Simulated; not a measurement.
# Is this Mg3ZnS4 structure stable?

The cell was found from a structure generator's guess, not taken from experiment.

The calculation used an electronic-structure code, DFT PBE, scalar-relativistic, plane waves, PAW. Plane waves to 420 eV, an 8×8×8 mesh through Γ for the 8-atom cell and 0.01 eV Gaussian smearing; no spin polarisation.

```
Mg Zn S
1.0
     5.20155    0.00000    0.00000
     0.00000    5.20155    0.00000
     0.00000    0.00000    5.20155
Mg Zn S
3 1 4
Cartesian
  0.0000 0.0000 2.6008
  2.6008 0.0000 0.0000
  0.0000 2.6008 0.0000
  2.6008 2.6008 2.6008
  2.6008 2.6008 0.0000
  0.0000 2.6008 2.6008
  2.6008 0.0000 2.6008
  0.0000 0.0000 0.0000
```

Energies over the elements count from the elements' standard structures at the same level, with no fitted energy shifts.

**Question.** These tests were run: energy against the elements; random kick, then relaxation without symmetry; phonons at Γ; elastic tensor. What do they show?

**Answer.**

```tsv
test	result
energy against the elements	−1.203 eV/atom
random kick, then relaxation without symmetry	returns
phonons at Γ	lowest optical mode 24 cm⁻¹
elastic tensor	least eigenvalue 53 GPa
```

It fails none of these tests. Other phases of the system weren't compared here, so this isn't yet thermodynamic stability. Phonons away from Γ weren't computed.

The reference form of S is held partly by dispersion forces, which this level lacks. The kick test ran on a coarse mesh. The run for the phonons used an 8×8×8 k mesh. The run for the elastic tensor used an 8×8×8 k mesh. Another cell of Mg3ZnS4 relaxed alike, in P-43m, lies 66 meV/atom lower, so this cell isn't the stable form at this level.

Wall times, where recorded: PBE single point (8 atoms), 2.5 s; PBE cell relaxation (3 runs, 8 atoms), 12 to 22 s each; PBE elastic-constant run (8 atoms), 84 s; PBE phonon run, 8.4 min. They ran on one thread of Intel Xeon 6975P-C (Granite Rapids). Launch command: `dft run input.yaml --threads 1 --pin off --max-ram 2560MiB --backend cpu --events-out ev --progress --plain --runs-dir out`. This isn't a like-for-like benchmark. The hosts were shared, and the program was a development build.
